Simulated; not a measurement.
**Two states of GdCoSi**

```yaml
crystal:
  lattice:
    - [3.93999, 0.00000, 0.00000]
    - [0.00000, 3.93999, 0.00000]
    - [0.00000, 0.00000, 7.02449]
  atoms:
    - { symbol: Gd, position: [0.25000, 0.25000, 0.66100] }
    - { symbol: Gd, position: [0.75000, 0.75000, 0.33900] }
    - { symbol: Co, position: [0.75000, 0.25000, 0.00000] }
    - { symbol: Co, position: [0.25000, 0.75000, 0.00000] }
    - { symbol: Si, position: [0.25000, 0.25000, 0.22000] }
    - { symbol: Si, position: [0.75000, 0.75000, 0.78000] }
```

Level: PBE, with U_eff = 5.65 eV on Co d, U_eff = 3.57 eV on Gd f (atomic projectors); 420 eV; 5×5×3 (shifted by 0.5, 0.5, 0 steps) mesh; fermi-dirac occupations (width 0.1 eV); the program, fixed geometry.

State A: Gd1 up, Gd2 up, Co3 up, Co4 down (collinear spin). State B: Gd1 up, Gd2 down, Co3 up, Co4 down (collinear spin).

Task: Which state is lower, and how do they differ?

Result: State A is lower by 20.5 meV an atom at zero smearing; in free energy at this smearing B lies +18.2 meV an atom from A.

| state | free energy (meV/atom) | largest moment in a small sphere (μB) | net moment (μB/cell) | gap on mesh (eV) | pressure (GPa) | largest force (eV/Å) |
| --- | --- | --- | --- | --- | --- | --- |
| A | 0.0 | 7.14 | 14.86 | metal | 6.8 | 0.33 |
| B | 18.2 | 7.06 | 0.00 | metal | 6.9 | 0.35 |

Origin: a known structure type with other elements, at an estimated volume, so it need not be a known compound. Caveats: the k mesh is coarse if the cell is a metal.

Cost: of two timed runs behind this (inputs of 6 atoms), the shorter took 1.8 min of wall time and the longer 2.5 min, on one thread (processor not recorded). The program was a development build.
